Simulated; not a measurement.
# Sr, A15: geometry optimisation

Level of theory: DFT, PBE, plane waves (420 eV) with PAW, scalar-relativistic.

k-point mesh 4×4×4, Fermi-Dirac smearing 0.1 eV, no spin polarisation. Cell and atoms relax.

Starting structure:

```yaml
crystal:
  lattice:
    - [7.6662416123, 0.0, 0.0]
    - [0.0, 7.6662416123, 0.0]
    - [0.0, 0.0, 7.6662416123]
  atoms:
    - { symbol: Sr, position: [0.0, 0.0, 0.0] }
    - { symbol: Sr, position: [0.5, 0.5, 0.5] }
    - { symbol: Sr, position: [0.25, 0.0, 0.5] }
    - { symbol: Sr, position: [0.75, 0.0, 0.5] }
    - { symbol: Sr, position: [0.5, 0.25, 0.0] }
    - { symbol: Sr, position: [0.5, 0.75, 0.0] }
    - { symbol: Sr, position: [0.0, 0.5, 0.25] }
    - { symbol: Sr, position: [0.0, 0.5, 0.75] }
hamiltonian:
  xc: pbe
  pseudopotentials:
    kind: paw
    paw:
      Sr: "pseudopotentials/Sr.paw"
basis:
  ecutwfc: 420
  fft_grid_basis: typed
kpoints:
  mp_grid: { grid: [4, 4, 4], shift: [0, 0, 0] }
magnetization:
  spin_polarized: false
scf:
  occupations: { method: fermi_dirac, width: 0.1 }
relax:
  max_steps: 60
  f_tol: 0.01
  cell: {}
```

What cell does the relaxation end in?

Pm-3n with a = 7.630 Å; 55.52 Å³ per atom against 56.32 at the start (-1.4 %).

How much energy does the relaxation gain?

0.4 meV per atom.

Path of the relaxation (the plane waves are chosen anew near the end, which can shift the energy a little):

```json
{"step": "0", "E − E(final) (meV/atom)": "0.40", "V (Å³/atom)": "56.319", "P (GPa)": "-0.16", "max force (eV/Å)": "0.000"}
{"step": "1", "E − E(final) (meV/atom)": "0.15", "V (Å³/atom)": "56.014", "P (GPa)": "-0.10", "max force (eV/Å)": "0.000"}
{"step": "2", "E − E(final) (meV/atom)": "-0.01", "V (Å³/atom)": "55.516", "P (GPa)": "0.00", "max force (eV/Å)": "0.000"}
{"step": "3", "E − E(final) (meV/atom)": "0.00", "V (Å³/atom)": "55.516", "P (GPa)": "0.00", "max force (eV/Å)": "0.000"}
```

Timing: the PBE relaxation behind this (8 atoms in its input) needed 47 s (wall time) on 2 threads (processor not recorded). The program was a development build.
